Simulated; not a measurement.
Level of theory: DFT PBE, scalar-relativistic, plane waves, PAW. Cutoff 420 eV, Γ-centred meshes of about 0.25 Å⁻¹ or finer for metals and 0.3 Å⁻¹ for insulators (2π included), Gaussian smearing. No spin polarisation.

Temperature and zero-point effects are left out.

Two relaxed structures of HfIn₂Se₅:

A.

```
Hf In Se
1.0
     3.91870    0.00000    0.00000
    -1.95935    3.39369    0.00000
     0.00000    0.00000   17.56821
Hf In Se
1 2 5
Cartesian
  0.0000 0.0000 0.0000
  0.0000 2.2625 6.8823
  1.9594 1.1312 10.6859
  1.9594 1.1312 16.0580
  0.0000 2.2625 1.5102
  1.9594 1.1312 5.4935
  0.0000 2.2625 12.0747
  0.0000 0.0000 8.7841
```

B.

```
Hf In Se
1.0
     1.95921    1.13115   17.77000
    -1.95921    1.13115   17.77000
     0.00000   -2.26230   17.77000
Hf In Se
1 2 5
Direct
  0.00000 0.00000 0.00000
  0.20234 0.20234 0.20234
  0.79766 0.79766 0.79766
  0.50000 0.50000 0.50000
  0.89506 0.89506 0.89506
  0.10494 0.10494 0.10494
  0.69500 0.69500 0.69500
  0.30500 0.30500 0.30500
```

Question: Which form is favoured at zero pressure, and by what margin per atom?

Answer: They are level within the accuracy (under 1 meV/atom apart). A has space group P-3m1 (No. 164), 29.2 Å³/atom and a gap of 0.22 eV on its mesh; B has space group R-3m (No. 166), 29.5 Å³/atom and a gap of 0.23 eV. In A, Hf has 6 Se at 2.72 Å; In has 3 Se at 2.65 Å and 3 Se at 2.96 Å; around Se on a site of symmetry 3m lie 3 Hf at 2.72 Å; 2 more sites not described. In B, Hf has 6 Se at 2.72 Å; around In lie 3 Se at 2.65 Å and 3 Se at 2.96 Å; Se on a site of symmetry -3m is surrounded by 6 In at 2.96 Å; 2 more sites not described. Both come from trial cells of a structure search.

Weakly bound directions are ill-defined at this level, which has no dispersion term (P-3m1, R-3m), and this can change margins and order among such cells. These runs have no spin–orbit coupling, which can matter for Hf. Kohn–Sham gaps at this level usually fall short of measured ones. Small gaps are read on the mesh alone, and bands can cross between its points. Cells relaxed within their symmetry can be saddle points.

Of two of the runs behind this (PBE cell relaxation; inputs of 8 atoms), the shorter needed 46 s of wall time and the longer 14 min, on one thread of Intel Xeon 6975P-C (Granite Rapids). Launch command: `dft run input.yaml --threads 1 --pin off --max-ram 2560MiB --backend cpu --events-out ev --progress --plain --runs-dir out`. The hosts were shared, so the times are rough. The program was a development build.
